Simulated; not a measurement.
# YI3: the cost of one run

Computed with an electronic-structure code (DFT PBEsol, scalar-relativistic, plane waves, PAW, unless a step's input says otherwise).

## (1) The system as given

It takes space group R-3 (No. 148, trigonal). The conventional cell has a = 7.486 Å, b = 7.486 Å, c = 20.880 Å, α = 90.00°, β = 90.00°, γ = 120.00°. Y (site symmetry 3) is surrounded by 6 I at 3.01 Å. I (site symmetry 1) has 2 Y at 3.01 Å as nearest neighbours.

Coordinates:

```
CELL_PARAMETERS angstrom
3.74320 2.16114 6.96000
-3.74320 2.16114 6.96000
0.00000 -4.32228 6.96000
ATOMIC_POSITIONS crystal
Y 0.83373 0.83373 0.83373
Y 0.16627 0.16627 0.16627
I 0.58246 0.23941 0.92877
I 0.23941 0.92877 0.58246
I 0.92877 0.58246 0.23941
I 0.41754 0.76059 0.07123
I 0.76059 0.07123 0.41754
I 0.07123 0.41754 0.76059
```

The structure comes from the Crystallography Open Database.

(A quick probe on a coarse mesh, which set the mesh and smearing, is not shown.)

## (3) The relaxation

File input.yaml:

```yaml
crystal:
  lattice:
    - [3.7432016059, 2.1611384548, 6.96]
    - [-3.7432016059, 2.1611384548, 6.96]
    - [0.0, -4.3222769095, 6.96]
  atoms:
    - { symbol: "Y", position: [0.83373, 0.83373, 0.83373] }
    - { symbol: "Y", position: [0.16627, 0.16627, 0.16627] }
    - { symbol: I, position: [0.58246, 0.23941, 0.92877] }
    - { symbol: I, position: [0.23941, 0.92877, 0.58246] }
    - { symbol: I, position: [0.92877, 0.58246, 0.23941] }
    - { symbol: I, position: [0.41754, 0.76059, 0.07123] }
    - { symbol: I, position: [0.76059, 0.07123, 0.41754] }
    - { symbol: I, position: [0.07123, 0.41754, 0.76059] }
basis:
  ecutwfc: 420
kpoints:
  mp_grid: { grid: [6, 6, 6] }
hamiltonian:
  xc: pbesol
scf:
  occupations: { method: gaussian, width: 0.02 }
output:
  forces: true
  stress: true
  eigenvalues: true
relax:
  adjacent_minimum: "off"
  f_tol: 0.005
  max_steps: 80
  cell: { stress_tol: 0.05 }
```

Command:

```
$ dft run input.yaml --threads 4 --pin off --max-ram 9216MiB --backend cpu --events-out ev --progress --plain --runs-dir out
```

**Question.** How long does this run take on 4 threads of Arm Neoverse V2, shared host, and how much memory does it need?

About 74 s, with a peak of 1.4 GiB.
